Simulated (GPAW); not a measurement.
Input of a GPAW 26.7.0 run:

run.py

```python
from ase.calculators.mixing import SumCalculator
from ase.filters import FrechetCellFilter
from ase.io import read, write
from ase.optimize import BFGS
from dftd3.ase import DFTD3
from gpaw import GPAW, PW

atoms = read('C.xyz')

calc = GPAW(mode=PW(800),
            xc='PBE',
            kpts={'size': (6, 6, 20), 'gamma': True},
            occupations={'name': 'fermi-dirac', 'width': 0.05},
            nbands=8,
            convergence={'density': 1e-05, 'forces': 0.0001},
            maxiter=150,
            txt='gpaw.txt')
atoms.calc = SumCalculator([calc, DFTD3(damping='d3bj', params_tweaks=dict(method='pbe', atm=True))])
opt = BFGS(FrechetCellFilter(atoms), trajectory='relax.traj', logfile='-')
done = opt.run(fmax=0.02, steps=60)
calc.write('gs.gpw')
write('result.traj', atoms)
print('Converged:', done)
print('Cell:', atoms.cell.cellpar().round(4))
print('Volume:', round(atoms.get_volume(), 4))
print(atoms.get_scaled_positions().round(5))
```

File C.xyz:

```xyz
1
Lattice="4.2551700000 0.0000000000 0.0000000000 0.0000000000 4.2551700000 0.0000000000 0.0000000000 0.0000000000 1.2822900000" Properties=species:S:1:pos:R:3 pbc="T T T"
C      2.1275850000      2.1275850000      0.6411450000
```

Potentials or basis: GPAW PAW data sets (gpaw-data 1.2.1), pw.

Run with:

```console
$ OMP_NUM_THREADS=1 python run.py
```

(1) What does it give for the relaxed cell?

(2) Predict the band gap on the k mesh.

(3) Predict the space group after relaxing (to 0.05 Å).

(4) Predict the relaxed volume.

## Answers

(1) a = 3.247 Å, b = 3.247 Å, c = 1.282 Å, α = 90.00°, β = 90.00°, γ = 90.00°.

(2) none (metal or under the smearing width).

(3) P4/mmm (No. 123).

(4) 13.52 Å³/atom.

Caveat: the real-space grid changes only in steps as the cell moves; the volume moved by over 15 % at a fixed basis, so the end points are rough; pairwise dispersion overbinds metals, which lowers pressure and volume.

Time and hardware: the GPAW run behind this took 2.7 min on one thread of Intel Xeon Platinum 8488C (Sapphire Rapids). The host was shared with other jobs, which can slow a run.
